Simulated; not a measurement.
# YB₆, a known structure type with other elements, at an estimated volume

```
Y B
1.0
     4.06783    0.00000    0.00000
     0.00000    4.06783    0.00000
     0.00000    0.00000    4.06783
Y B
1 6
Direct
  0.50000 0.50000 0.50000
  0.00000 0.00000 0.29890
  0.00000 0.00000 0.70110
  0.29890 0.00000 0.00000
  0.70110 0.00000 0.00000
  0.00000 0.29890 0.00000
  0.00000 0.70110 0.00000
```

The numbers come from plane-wave PAW DFT: PBE, no spin polarisation, 420 eV, 8×8×8 Γ-centred k points, fermi-dirac occupations (width 0.1 eV). Nothing was relaxed.

Q: What happens at the Fermi level?

A: It is a metal, with about 0.83 states/eV a cell as the mean within 0.25 eV of the Fermi level, mostly Y d (51 %) and B p (44 %).

Q: Where is the largest force?

A: The largest is on B3 (and as large on other atoms): 0.75 eV/Å, components (0.00, 0.00, -0.75). It makes 0° with the line to a nearest neighbour, B2 at 1.64 Å, pointing towards it.

Q: What does the stress say?

A: The pressure is 4.6 GPa (compression positive), so with the atoms held at these fractions the cell would first expand.

Q: Give the Bader charges.

A: Bader charges in e: Y +1.86, B -0.31. In the mean Y gives up most and B takes most.

Origin: a known structure type with other elements, at an estimated volume, so it need not be a known compound.

The run behind this (7 atoms in its input) took 45 s (wall time) on one thread (processor not recorded). The program was a development build.
